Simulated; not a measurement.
Crystal: CrN.

```xyz
2
Lattice="0.0000 2.3764 2.3764 2.3764 0.0000 2.3764 2.3764 2.3764 0.0000" Properties=species:S:1:pos:R:3 pbc="T T T"
Cr    0.0000    0.0000    0.0000
N     1.1882    1.1882    1.1882
```

The cell comes from a database or a generator and needn't be the stable form of this composition.

* Program: an electronic-structure code
* Task: relaxation of cell and atoms
* Functional: PBEsol0
* Potentials or basis: built-in PAW
* Cutoff: 420 eV (not typed: the program's choice for these potentials)
* k mesh: 5 × 5 × 5
* Occupations: fermi-dirac, width 0.05 eV
* Spin: collinear spin, ferromagnetic start
* Starting moments: [3.0, 0.0] μB

At the start: volume 13.42 Å³/atom.

Q: Where does the relaxation end?

A: It ends after 8 steps and the volume is 11.11 Å³/atom (-17.2 %); space group F-43m (No. 216, to 0.05 Å); moment 3.00 μB per cell.

Step by step:
| step | energy change (eV) | largest force (eV/Å) | volume (Å³) |
| --- | --- | --- | --- |
| 1 | 0.0000 | 0.0000 | 26.84 |
| 2 | -0.3981 | 0.0000 | 23.56 |
| 3 | -0.4380 | 0.0000 | 21.66 |
| 4 | -0.4470 | 0.0000 | 22.31 |
| 5 | -0.4473 | 0.0000 | 22.25 |
| 6 | -0.4419 | 0.0000 | 22.25 |
| 7 | -0.4420 | 0.0000 | 22.22 |
| 8 | -0.4420 | 0.0000 | 22.22 |

Final structure:
```xyz
2
Lattice="0.0000 2.2312 2.2312 2.2312 0.0000 2.2312 2.2312 2.2312 0.0000" Properties=species:S:1:pos:R:3 pbc="T T T"
Cr    0.0000    0.0000    0.0000
N     1.1156    1.1156    1.1156
```

Caveat: the k mesh is coarse (spacing up to 0.46 Å⁻¹), so the values aren't converged, least of all with exact exchange; the magnetic or orbital state may not be the lowest; the volume moved by over 15 %; the plane-wave basis is chosen anew once the cell has moved, so the energies of steps on either side of that aren't comparable; the pressure holds a Pulay correction of +0.4 GPa for the finite cutoff; a cell with one magnetic atom can't hold antiferromagnetic order, which such compounds often take; the PAW data sets come from PBE, with cores solved anew for the run's functional, which leaves a small shift of forces and pressure.

Run time: the PBEsol0 cell relaxation behind this (2 atoms in its input) needed 85 s of wall time on one NVIDIA H100 GPU, with 2 threads of AMD EPYC 7R13 (Zen 3). The host was shared, so the time is rough. The program was a development build.
